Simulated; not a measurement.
Computed with an electronic-structure code, DFT PBE, scalar-relativistic, plane waves, PAW. All cells share a 420 eV cutoff and Γ-centred k meshes spaced about 0.3 Å⁻¹ or finer (0.25 for metals, 2π included). No spin polarisation in the final relaxations.

These are static total energies at zero pressure. All come from trial cells, and lower structures may exist.

Task: Which of these relaxed structures of Be3Te2S is the lowest in energy?
A.

```cif
data_structure
_symmetry_space_group_name_H-M 'Cmc2_1'
_symmetry_Int_Tables_number 36
_cell_length_a 11.4358
_cell_length_b 6.5799
_cell_length_c 6.2689
_cell_angle_alpha 90.000
_cell_angle_beta 90.000
_cell_angle_gamma 90.000
_cell_volume 471.71
loop_
_atom_site_label
_atom_site_type_symbol
_atom_site_symmetry_multiplicity
_atom_site_Wyckoff_symbol
_atom_site_fract_x
_atom_site_fract_y
_atom_site_fract_z
_atom_site_occupancy
Be1 Be 4 a 0.00000 0.13638 0.84577 1
Be2 Be 8 b 0.85041 0.68644 0.88948 1
Te1 Te 8 b 0.83737 0.66942 0.50104 1
S1 S 4 a 0.00000 0.15457 0.49819 1
```

B.

```cif
data_structure
_symmetry_space_group_name_H-M 'I-4m2'
_symmetry_Int_Tables_number 119
_cell_length_a 3.8332
_cell_length_b 3.8332
_cell_length_c 16.1545
_cell_angle_alpha 90.000
_cell_angle_beta 90.000
_cell_angle_gamma 90.000
_cell_volume 237.36
loop_
_atom_site_label
_atom_site_type_symbol
_atom_site_symmetry_multiplicity
_atom_site_Wyckoff_symbol
_atom_site_fract_x
_atom_site_fract_y
_atom_site_fract_z
_atom_site_occupancy
Be1 Be 4 f 0.00000 0.50000 0.06866 1
Be2 Be 2 d 0.50000 0.00000 0.25000 1
Te1 Te 4 e 0.50000 0.50000 0.15994 1
S1 S 2 a 0.00000 0.00000 0.00000 1
```

C.

```cif
data_structure
_symmetry_space_group_name_H-M 'P3m1'
_symmetry_Int_Tables_number 156
_cell_length_a 3.8383
_cell_length_b 3.8383
_cell_length_c 9.3697
_cell_angle_alpha 90.000
_cell_angle_beta 90.000
_cell_angle_gamma 120.000
_cell_volume 119.55
loop_
_atom_site_label
_atom_site_type_symbol
_atom_site_symmetry_multiplicity
_atom_site_Wyckoff_symbol
_atom_site_fract_x
_atom_site_fract_y
_atom_site_fract_z
_atom_site_occupancy
Be1 Be 1 c 0.66667 0.33333 0.93909 1
Be2 Be 1 a 0.00000 0.00000 0.22570 1
Be3 Be 1 b 0.33333 0.66667 0.58295 1
Te1 Te 1 c 0.66667 0.33333 0.67729 1
Te2 Te 1 b 0.33333 0.66667 0.32324 1
S1 S 1 a 0.00000 0.00000 0.00174 1
```

Result: A. It has Te and S ordered on wurtzite sites, space group Cmc2_1 (No. 36); the next, B, with Te and S ordered on zinc blende sites, space group I-4m2 (No. 119), lies 32 meV/atom higher. Counting S or Te atoms around Be (for each partner element, those within 1.25 times its shortest distance or 1.15 times the sum of covalent radii, where it is the nearest in units of that sum or under 1.3), the lowest and the next both have Be 4.

These runs have no spin–orbit coupling, which can matter for Te. With atoms moved at random, Cmc2_1 came back. Without a clear test, and held by symmetry: I-4m2 and P3m1.

Some candidate types were left out of the draw beforehand, so a known form may be missing.

Run times: 6 of the runs behind this (PBE cell relaxation; inputs of 6 to 12 atoms) needed 11 s to 1.7 min of wall time each (median 60 s), on one thread of AMD EPYC 7R43 (Zen 3). Launch command: `dft run input.yaml --threads 1 --pin off --max-ram 2560MiB --backend cpu --events-out ev --progress --plain --runs-dir out`. The hosts were shared, and the program was a development build.
